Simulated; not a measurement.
Structure optimisation: manganese, diamond

All numbers below come from an electronic-structure code, DFT, BLYP, plane waves (420 eV) with PAW, scalar-relativistic. (PAW data from PBE, frozen cores regenerated.)

k-point mesh 11×11×11, Fermi-Dirac smearing 0.1 eV, no spin polarisation. Cell and atoms relax.

Starting structure:

```
Mn
1.0
     0.00000    2.51257    2.51257
     2.51257    0.00000    2.51257
     2.51257    2.51257    0.00000
Mn
2
Direct
  0.12500 0.12500 0.12500
  0.87500 0.87500 0.87500
```

Problem. What cell does the relaxation end in?

Solution. Fd-3m with a = 5.016 Å; 15.78 Å³ per atom against 15.86 at the start (-0.5 %).

Problem. How much energy does the relaxation gain?

Solution. 0.2 meV per atom.

Path of the relaxation (the plane waves are chosen anew near the end, which can shift the energy a little):

| step | E − E(final) (meV/atom) | V (Å³/atom) | P (GPa) | max force (eV/Å) |
| --- | --- | --- | --- | --- |
| 0 | 0.17 | 15.862 | -0.67 | 0.000 |
| 1 | 0.02 | 15.812 | -0.26 | 0.000 |
| 2 | -0.02 | 15.780 | 0.00 | 0.000 |
| 3 | 0.00 | 15.780 | 0.00 | 0.000 |

Spin polarisation is off here; a magnetic state may lie lower.

The BLYP relaxation behind this (2 atoms in its input) took 4.4 s of wall time on 2 threads (processor not recorded). The program was a development build.
